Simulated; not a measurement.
**Structure relaxation of PtW₂**

All numbers below come from DFT PBE, scalar-relativistic, plane waves, PAW. Cutoff 420 eV, Γ-centred k mesh, Gaussian smearing, no spin polarisation in the final step.

PtW₂ was placed on the sites of a reported ThCu2 cell (P6/mmm, No. 191), with Pt in place of Th, W in place of Cu, at a guessed volume.

```yaml
crystal:
  lattice:
    - [4.06274, 0.00000, 0.00000]
    - [-2.03137, 3.51844, 0.00000]
    - [0.00000, 0.00000, 3.20743]
  atoms:
    - { symbol: Pt, position: [0.00000, 0.00000, 0.00000] }
    - { symbol: W, position: [0.33333, 0.66667, 0.50000] }
    - { symbol: W, position: [0.66667, 0.33333, 0.50000] }
```

Cell and atoms relax at zero pressure; the relaxation can't lower the symmetry of the start. After a coarse first stage the cell is made exact in the group found at 0.06 Å.

Energies over the elements count from the elements' standard structures at the same level, with no empirical corrections.

Problem. Describe the relaxed structure.

Solution. It keeps P6/mmm (No. 191), but not the shape of the type it started on. Conventional cell: a = 4.546 Å, c = 2.708 Å. Around Pt lie 2 Pt at 2.71 Å and 12 W at 2.95 Å; W is coordinated by 5 W at 2.62–2.71 Å and 6 Pt at 2.95 Å.

```
Pt W
1.0
     4.54557    0.00000    0.00000
    -2.27278    3.93658    0.00000
     0.00000    0.00000    2.70821
Pt W
1 2
Direct
  0.00000 0.00000 0.00000
  0.33333 0.66667 0.50000
  0.66667 0.33333 0.50000
```

Problem. What are its volume, energy, density and gap?

Solution. The volume per atom is 16.15 Å³ and the density is 19.28 g/cm³. The energy over the elements is 0.25 eV/atom. The gap on the 12×12×18 mesh is 0 eV (a metal).

The final run used a 12×12×18 mesh on its 3-atom cell and 0.10 eV smearing. For metals, differences of a few meV/atom aren't resolved. Spin–orbit coupling is left out. A structure relaxed within its symmetry needn't be a true minimum.

Cost: 3 runs of about 0.76 core-minutes in all, on Intel Xeon 6975P-C (Granite Rapids) (shared hosts).